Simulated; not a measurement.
## RbBr: a bulk modulus from differences

The cell was reached from a generator's guess, though it ends in a space group that the part of the Crystallography Open Database at hand lists for this formula.

Computed with DFT PBE, scalar-relativistic, plane waves, PAW. Settings of the last relaxation (8-atom cell): 420 eV, 8×2×6 k points, Gaussian smearing of 0.02 eV, no spin polarisation.

Space group Fm-3m (No. 225). a = 7.017 Å, b = 7.017 Å, c = 7.017 Å, α = 90.00°, β = 90.00°, γ = 90.00°
| atom | site | symmetry | x | y | z |
| --- | --- | --- | --- | --- | --- |
| Rb | 4b | m-3m | 0.5000 | 0.0000 | 0.0000 |
| Br | 4a | m-3m | 0.0000 | 0.0000 | 0.0000 |

The cell was set to several volumes, with shape and atoms relaxed at each where symmetry leaves them free. Pressure is positive in compression, and energies count from the lowest row.

```
row  V (Å³/atom)  P (GPa)  ΔE (meV/atom)  gap on mesh (eV)
  1       38.005     2.09           29.8              4.51
  2       39.301     1.42           15.7              4.42
  3       40.596        ?              ?                 ?
  4       41.892     0.39            1.6              4.26
  5       43.187     0.00            0.0              4.19
  6       44.483    -0.32            1.3              4.12
  7       45.779    -0.59            5.1              4.05
  8       47.506    -0.89           13.1              3.97
```

Question: Find B = −V·ΔP/ΔV from rows 4 and 6 and from rows 1 and 2, and from the two its slope B′ and its value B0 at zero pressure.

Answer: Rows 4 and 6 give −(41.892 + 44.483)/2 × (-0.32 − (0.39))/(44.483 − 41.892) = 11.8 GPa at a mean pressure of 0.04 GPa. Rows 1 and 2 give −(38.005 + 39.301)/2 × (1.42 − (2.09))/(39.301 − 38.005) = 20.0 GPa at a mean pressure of 1.75 GPa. So B′ = (20.0 − 11.8)/(1.75 − (0.04)) = 4.80 and B0 = 11.8 − 4.80 × (0.04) = 11.6 GPa. A third-order Birch–Murnaghan fit to all the energies gives B0 = 11.9 GPa and B′ = 4.9.

Question: Estimate the pressure and energy of row 3.

Answer: From row 5, V0 = 43.187 × (1 + (0.00)/11.6) = 43.187 Å³/atom. Murnaghan's form P = (B0/B′)·[(V0/V)^B′ − 1] gives (11.6/4.80) × [(43.187/40.596)^4.80 − 1] = 0.84 GPa; the computed pressure is 0.86 GPa, so the estimate is off by -0.02 GPa. The work of compression from row 4, with the mean of the two pressures, gives ΔE = 1.6 + (0.84 + 0.39)/2 × (41.892 − 40.596)/160.2 × 1000 = 6.6 meV/atom (1 eV/Å³ = 160.2 GPa); the computed value is 6.6 meV/atom.

Question: Fit the gap against pressure through the other rows and estimate it at the computed pressure of row 3.

Answer: Over the 7 rows the mean pressure is 0.3000 GPa and the mean gap is 4.217 eV. The sums of products of deviations are S_xx = 7.149 and S_xy = 1.266, so the slope is 1.266/7.149 = 0.1771 (r = 0.99, rms misfit 0.02 eV). At 0.86 GPa the line gives 4.217 + (0.1771) × (0.86 − 0.3000) = 4.32 eV. The computed value is 4.34 eV, so the line is off by -0.02 eV, no more than the largest miss among the fitted rows (0.04 eV).

The end has Pnma (No. 62) at a tolerance of 0.01 Å; the cell shown is made exact in the group found at 0.02 Å. Kohn–Sham gaps at this level usually fall short of measured ones. All volumes keep the k mesh of the relaxed cell. A later test with randomly moved atoms came back to the same energy, though modes that don't fit the test's cell weren't probed.

Wall time of the runs with 8 atoms in the input, where recorded: PBE fixed-volume relaxation (7 runs), 2.7 to 3.5 min each; PBE cell relaxation (2 runs), 95 s to 14 min each. They ran on one thread of Arm Neoverse N1. Launch command: `dft run input.yaml --threads 1 --pin off --max-ram 2560MiB --backend cpu --events-out ev --progress --plain --runs-dir out`. Each time covers all that its run computed. The hosts were shared with other jobs. The program was a development build.
